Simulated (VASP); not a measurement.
Set up this calculation in VASP 6.6.1, as the native input.

```yaml
Task: relaxation of cell and atoms
Functional: PBEsol
Potentials_or_basis: VASP PAW PBE potentials, release 64 (In_d, Ga_d, As)
Cutoff: 600 eV
k_mesh: 9 × 9 × 9
Occupations: gaussian, width 0.02 eV
Spin: no spin polarisation
Further_INCAR_settings: ALGO = Normal; EDIFF = 1e-06; IBRION = 2; EDIFFG = -0.02; NSW = 60; ISIF = 3
```

The structure of InGaAs2 lies in POSCAR:

```
InGaAs2
1.0
    0.0000000000     -2.9643263600     -2.9643263600
   -2.9643263600      0.0000000000     -2.9643263600
    2.9643263600      2.9643263600     -5.9286527100
In Ga As
1 1 2
Direct
    0.5000000000      0.5000000000      0.5000000000
    0.0000000000      0.0000000000      0.0000000000
    0.8750000000      0.8750000000      0.3750000000
    0.3750000000      0.3750000000      0.8750000000
```

The cell comes from a database or a generator and needn't be the stable form of this composition.

The input as run:

INCAR

```
SYSTEM = InGaAs2
PREC = Accurate ; ENCUT = 600
EDIFF = 1E-6 ; ISMEAR = 0
SIGMA = 0.02 ; LREAL = .FALSE.
LASPH = .TRUE. ; NELM = 100
ALGO = Normal ; ISIF = 3
LWAVE = .FALSE. ; LCHARG = .FALSE.
GGA = PS ; IBRION = 2
NSW = 60 ; EDIFFG = -0.02
KPAR = 4
```

KPOINTS

```
Automatic mesh
0
G
  9 9 9
  0 0 0
```

Potentials or basis: VASP PAW PBE potentials, release 64 (In_d, Ga_d, As).

Launch:

```bash
$ cat potpaw_PBE.64/In_d/POTCAR potpaw_PBE.64/Ga_d/POTCAR potpaw_PBE.64/As/POTCAR > POTCAR
$ mpirun -np 4 vasp_std > vasp.out
```

It gave:

```yaml
Relaxed_volume: 25.45 Å³/atom
Relaxed_cell: a = 4.156 Å, b = 4.156 Å, c = 7.216 Å, α = 73.26°, β = 73.26°, γ = 60.00°
Space_group_after_relaxing_to_0.05_Å: R3m (No. 160)
Energy_gained_by_relaxing: 28.8 meV/atom
Ionic_steps: 8
Pressure_after_relaxing: 0.1 GPa
Largest_force_after_relaxing: 0.010 eV/Å
Band_gap_on_the_k_mesh: none (metal or under the smearing width)
```

Caveat: the PAW data sets were made with another functional, which shifts forces and pressure a little.

It took 2.6 min on 4 MPI ranks on Intel(R) Xeon(R) 6975P-C (Granite Rapids), with other jobs on the host, peak memory 0.48 GiB a rank.
